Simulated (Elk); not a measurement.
**Band table of Mn (bcc type)**

```
cell (Å)
  -1.4027 1.4027 1.4027
  1.4027 -1.4027 1.4027
  1.4027 1.4027 -1.4027
atom  nuclear charge  fractional position
  1  25.00  0.0000 0.0000 0.0000
```

The cell is a prototype at a set volume, not relaxed; it needn't be the stable phase.

Computed with Elk 11.2.3 (with local patches); functional PBE, scalar-relativistic. Settings: a Γ-centred 19×19×19 k mesh, Fermi–Dirac smearing of 0.054 eV, R·Kmax = 7.5, lmax = 8, sphere radii Mn 2.18 bohr, no spin polarisation. Methods: all-electron APW+lo with Dirac cores.

Spin polarisation is left out, though a magnetic state may lie lower. Elk's basis wasn't converged run by run.

Path points, in fractions of the reciprocal vectors: Γ (0.000, 0.000, 0.000), H (0.500, -0.500, 0.500), N (0.000, 0.000, 0.500), P (0.250, 0.250, 0.250). The distance column jumps between branches of the path. Levels in eV from the Fermi level; bands 5 to 10, counted from the lowest band of the run. The gap is zero.

```
# k(1/Å) point b5 b6 b7 b8 b9 b10
0.000 Γ -8.59 -1.55 -1.55 -1.55 0.33 0.33
0.224 - -8.38 -1.56 -1.56 -1.48 0.20 0.38
0.448 - -7.74 -1.55 -1.55 -1.28 -0.19 0.53
0.672 - -6.77 -1.51 -1.51 -0.96 -0.78 0.74
0.896 - -5.62 -1.52 -1.37 -1.37 -0.55 1.06
1.120 - -4.58 -2.30 -1.07 -1.07 -0.08 1.64
1.344 - -4.01 -3.06 -0.60 -0.60 0.40 2.81
1.568 - -4.00 -3.72 0.01 0.01 0.86 4.65
1.792 - -4.28 -4.23 0.69 0.69 1.22 6.93
2.016 - -4.55 -4.55 1.29 1.29 1.45 9.22
2.240 H -4.66 -4.66 1.53 1.53 1.53 10.40
2.466 - -4.55 -4.54 1.19 1.28 1.55 9.80
2.692 - -4.27 -4.21 0.34 0.61 1.59 8.46
2.918 - -3.98 -3.64 -0.66 -0.10 1.66 6.87
3.145 - -3.98 -2.86 -1.59 -0.41 1.74 5.23
3.371 - -4.33 -2.33 -1.89 -0.20 1.81 3.60
3.597 - -4.71 -2.80 -0.73 0.16 1.86 2.04
3.823 N -4.86 -2.96 0.34 0.55 0.63 1.88
4.050 - -4.87 -2.90 -0.14 0.37 0.60 1.66
4.276 - -5.06 -2.72 -1.21 0.23 0.54 1.10
4.502 - -5.74 -2.44 -1.78 0.09 0.37 0.47
4.728 - -6.77 -2.13 -1.78 -0.38 0.02 0.41
4.955 - -7.73 -1.83 -1.63 -1.00 0.09 0.37
5.181 - -8.37 -1.63 -1.56 -1.41 0.25 0.34
5.407 Γ -8.59 -1.55 -1.55 -1.55 0.33 0.33
5.635 - -8.37 -1.60 -1.60 -1.38 0.30 0.30
5.863 - -7.71 -1.79 -1.79 -0.89 0.23 0.23
6.092 - -6.71 -2.11 -2.11 -0.09 0.23 0.23
6.320 - -5.50 -2.49 -2.49 0.31 0.31 0.98
6.548 - -4.26 -2.80 -2.80 0.42 0.42 2.33
6.776 - -3.26 -2.99 -2.99 0.54 0.54 3.98
7.004 - -3.03 -3.03 -2.74 0.64 0.64 6.00
7.232 - -2.94 -2.94 -2.73 0.69 0.69 8.40
7.347 P -2.87 -2.87 -2.87 0.69 0.69 9.62
7.461 - -3.04 -2.79 -2.79 0.69 0.69 9.09
7.689 - -3.37 -2.64 -2.64 0.63 0.63 8.30
7.917 - -3.44 -2.62 -2.62 0.57 0.57 7.91
8.145 - -3.11 -2.82 -2.82 0.59 0.59 7.93
8.373 - -3.24 -3.24 -2.36 0.74 0.74 8.29
8.602 - -3.75 -3.75 -1.26 0.98 0.98 8.87
8.830 - -4.22 -4.22 0.00 1.24 1.24 9.54
9.058 - -4.54 -4.54 1.08 1.45 1.45 10.14
9.286 H -4.66 -4.66 1.53 1.53 1.53 10.40
11.226 P -2.87 -2.87 -2.87 0.69 0.69 9.62
11.338 - -2.98 -2.93 -2.71 0.68 0.69 8.66
11.562 - -3.33 -3.10 -2.24 0.60 0.68 6.81
11.786 - -3.94 -3.09 -1.55 0.49 0.66 5.07
12.010 - -4.49 -3.02 -0.66 0.40 0.64 3.48
12.234 - -4.81 -2.97 0.30 0.34 0.63 2.16
12.346 N -4.86 -2.96 0.34 0.55 0.63 1.88
```

Time and hardware: the Elk run behind this took 17 s on one thread of AMD EPYC 7R43 (Zen 3). The command was `OMP_NUM_THREADS=1 elk`. The host was shared with other jobs, which can slow a run.
